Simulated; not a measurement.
**HfSn₃Se₈ (P-3m1) at 2 levels of theory**

One geometry, relaxed with PBE; plane waves with PAW potentials, scalar-relativistic. No spin polarisation. Gaps are the least over mesh and band path; pressure is positive in compression.

```cif
data_structure
_symmetry_space_group_name_H-M 'P 1'
_symmetry_Int_Tables_number 1
_cell_length_a 3.8466
_cell_length_b 3.8466
_cell_length_c 28.0234
_cell_angle_alpha 90.000
_cell_angle_beta 90.000
_cell_angle_gamma 120.000
_cell_volume 359.09
loop_
_atom_site_label
_atom_site_type_symbol
_atom_site_fract_x
_atom_site_fract_y
_atom_site_fract_z
_atom_site_occupancy
Hf1 Hf 0.00000 0.00000 0.50000 1
Sn1 Sn 0.00000 0.00000 0.00000 1
Sn2 Sn 0.00000 0.00000 0.25003 1
Sn3 Sn 0.00000 0.00000 0.74997 1
Se1 Se 0.66667 0.33333 0.19281 1
Se2 Se 0.66667 0.33333 0.44490 1
Se3 Se 0.66667 0.33333 0.69275 1
Se4 Se 0.66667 0.33333 0.94278 1
Se5 Se 0.33333 0.66667 0.05722 1
Se6 Se 0.33333 0.66667 0.30725 1
Se7 Se 0.33333 0.66667 0.55510 1
Se8 Se 0.33333 0.66667 0.80719 1
```

```csv
level,cutoff (eV),k mesh,gap (eV),pressure (GPa)
PBE,420,12×12×2,0.45,0.0
```

**Question.** What comes out on the same cell with r2SCAN?

**Answer.**
| level | cutoff (eV) | k mesh | gap (eV) | pressure (GPa) |
| --- | --- | --- | --- | --- |
| r2SCAN | 500 | 12×12×2 | 0.74 | -1.7 |

Spin-orbit coupling matters for the bands of heavy elements and is left out. The cell holds layers, chains or molecules and no dispersion correction was added, so their binding is poorly described.

The structure comes from a generated guess; another structure or a mixture of phases may lie lower.

Wall-clock times with 12 atoms in the input, where recorded: PBE cell relaxation, 1.9 min; PBE single point, 3.9 min; r2SCAN single point, 6 min. They ran on one thread of Intel Xeon 6975P-C (Granite Rapids). Launch command: `dft run input.yaml --threads 1 --pin off --max-ram 2560MiB --backend cpu --events-out ev --progress --plain --runs-dir out`. The times give a sense of scale, and aren't a controlled comparison. The hosts were shared, and the program was a development build.
